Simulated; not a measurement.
Energy ranking of MgCd2SO2 structures

All numbers below come from an electronic-structure code, DFT PBE, scalar-relativistic, plane waves, PAW. All cells share a 420 eV cutoff and Γ-centred k meshes spaced at most about 0.3 Å⁻¹ (about 0.25 or finer for metals, 2π included). No spin polarisation.

The zero of energy is the elements' standard structures at the same level (O₂ as a molecule); no fitted shifts are applied.

Temperature and zero-point effects are left out. The comparison covers the computed candidates alone. Kohn–Sham gaps at this level usually fall short of measured ones. The zero gap of P-3m1 may come from the functional, which often closes small gaps. The reference form of S is held partly by dispersion forces, which this level lacks.

Invented guesses were relaxed alike, and ends that match in structure were merged. ΔE counts from the first row. Coordination counts O or S atoms around Cd and Mg (for each partner element, those within 1.25 times its shortest distance or 1.15 times the sum of covalent radii, where it is the nearest in units of that sum or under 1.3; a plus sign parts groups by distance over the sum of covalent radii; the shortest distance is added where it exceeds 1.18 times the sum of covalent radii). The ends were matched against large subsets of the Crystallography Open Database and the Materials Project, so a missing match doesn't prove that a structure is unreported.

| # | reached from | type and space group | atoms | Å³/atom | coordination | ΔE (meV/atom) | gap on mesh (eV) | in databases |
| --- | --- | --- | --- | --- | --- | --- | --- | --- |
| 1 | random cell | I4/mmm (No. 139) | 6 | 16.5 | Mg 2+4, Cd 4 | 0 | 0.19 | no match |
| 2 | random cell | P-3m1 (No. 164) | 6 | 17.9 | Mg 2, Cd 6 | 227 | 0.00 | no match |
| 3 | LiCa2NiN2 type (Pmmm) | Pmmm (No. 47) | 6 | 16.5 | Mg 2+2, Cd 4 | 485 | 0.00 | no match |
| 4 | PrSi2Mo2C type (P4/mmm) | P4/mmm (No. 123) | 6 | 16.5 | Mg 2, Cd 4 from 2.5 Å | 938 | 0.00 | no match |
| 5 | random cell | P4mm (No. 99) | 6 | 19.2 | Mg 1, Cd 1+2 | 1044 | 0.00 | no match |

The lowest: Space group I4/mmm (No. 139), tetragonal, a = 4.255 Å, c = 10.968 Å. Mg has 2 O at 1.95 Å and 4 S at 3.01 Å; Cd is surrounded by 4 O at 2.27 Å; S is surrounded by 4 Mg at 3.01 Å; O has 1 Mg at 1.95 Å and 4 Cd at 2.27 Å. Its energy over the elements is −1.090 eV/atom. Whether it is stable depends on the other phases of the system, which aren't compared here. An observed structure of this formula, if there is one, may be missing.

```cif
data_structure
_symmetry_space_group_name_H-M 'P 1'
_symmetry_Int_Tables_number 1
_cell_length_a 6.2551
_cell_length_b 6.2551
_cell_length_c 6.2551
_cell_angle_alpha 140.229
_cell_angle_beta 140.229
_cell_angle_gamma 57.506
_cell_volume 99.30
loop_
_atom_site_label
_atom_site_type_symbol
_atom_site_fract_x
_atom_site_fract_y
_atom_site_fract_z
_atom_site_occupancy
Mg1 Mg 0.50000 0.50000 0.00000 1
Cd1 Cd 0.75000 0.25000 0.50000 1
Cd2 Cd 0.25000 0.75000 0.50000 1
S1 S 0.00000 0.00000 0.00000 1
O1 O 0.32213 0.32213 0.00000 1
O2 O 0.67787 0.67787 0.00000 1
```

The second: Space group P-3m1 (No. 164), trigonal, a = 3.560 Å, c = 9.761 Å. Around Mg lie 2 O at 1.85 Å; around Cd lie 3 O at 2.38 Å and 3 S at 2.76 Å; S has 6 Cd at 2.76 Å, 2 O at 3.03 Å and 6 S at 3.56 Å; O is surrounded by 1 Mg at 1.85 Å, 3 Cd at 2.38 Å and 1 S at 3.03 Å. Counting O or S atoms around Cd and Mg, the first has Mg 2+4, Cd 4 and the second has Mg 2, Cd 6. Cells relaxed within their symmetry can be saddle points. Some structure types and database cells were kept out of the candidates from the start, so a known form may be missing.
